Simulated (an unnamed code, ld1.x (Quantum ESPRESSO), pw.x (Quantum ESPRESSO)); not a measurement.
Nb (Z = 41): does the RRKJ potential hold in the solid?

```
Element                 : niobium (Nb)
Generator               : ld1.x (Quantum ESPRESSO) 7.5
Type                    : norm-conserving RRKJ (Kleinman–Bylander form)
Functional              : PBE
Relativity              : scalar-relativistic
Frozen core             : [Kr]
Valence charge          : 5
Reference configuration : 4d4 5s1 5p0
Partial waves           : 5p (bound, empty): rc 3.05 bohr; 4d (bound): rc 2.75 bohr; 5s (bound): rc 2.90 bohr
Local potential         : the s channel
Core correction         : a·sin(br)/r model core inside 2.75 bohr
rho0                    : 0.005
```

Crystal test: bcc Nb in pw.x 7.5, no spin, 14³ k-points, Fermi–Dirac smearing 0.01 Ry, cutoffs 50/200 Ry. The reference is all-electron LAPW (unnamed code) with the same functional, mesh and smearing; V0 and B0 come from Birch–Murnaghan fits to the pressures at five volumes. Errors are pseudo minus all-electron; Δ is the rms difference of the E(V) curves that follow from these fits, minima aligned, over ±6 % about the mean V0. Mesh and smearing are coarse, so the numbers serve the comparison and aren't converged zero-temperature values; the lattice is a test structure that the element need not adopt.

All-electron: a0 = 3.314 Å (V0 = 18.20 Å³/atom), B0 = 167.9 GPa.

Question: How far does the potential miss the all-electron equation of state?

Answer: mean pressure error (GPa): +12.38. The pressure does not cross zero within the volumes sampled, so no fit is given. The largest radius (3.05 bohr) exceeds half the bond length (2.71 bohr), so the spheres overlap, which is one possible source of error among others. This is a poor potential for the solid.

```csv
V (Å³/atom),P all-electron (GPa),P pseudo (GPa)
17.270,9.63,24.06
17.725,4.62,17.94
18.179,0.16,12.45
18.633,-3.83,7.54
19.088,-7.38,3.13
```

Question: At the middle volume, how do free energy and pressure move when the wave cutoff is lowered (ecutrho kept at four times it)?

Answer:

```tsv
cutoff (Ry)	shift of F (meV/atom)	shift of P (GPa)
22	+15.6	-1.54
30	+2.1	-0.09
40	+0.2	-0.00
```

The run at the middle volume (104 k-points, 9 iterations) took about 5.4 s on one core of a shared host (Neoverse-V2, 96 threads, 742 GiB, load 13).
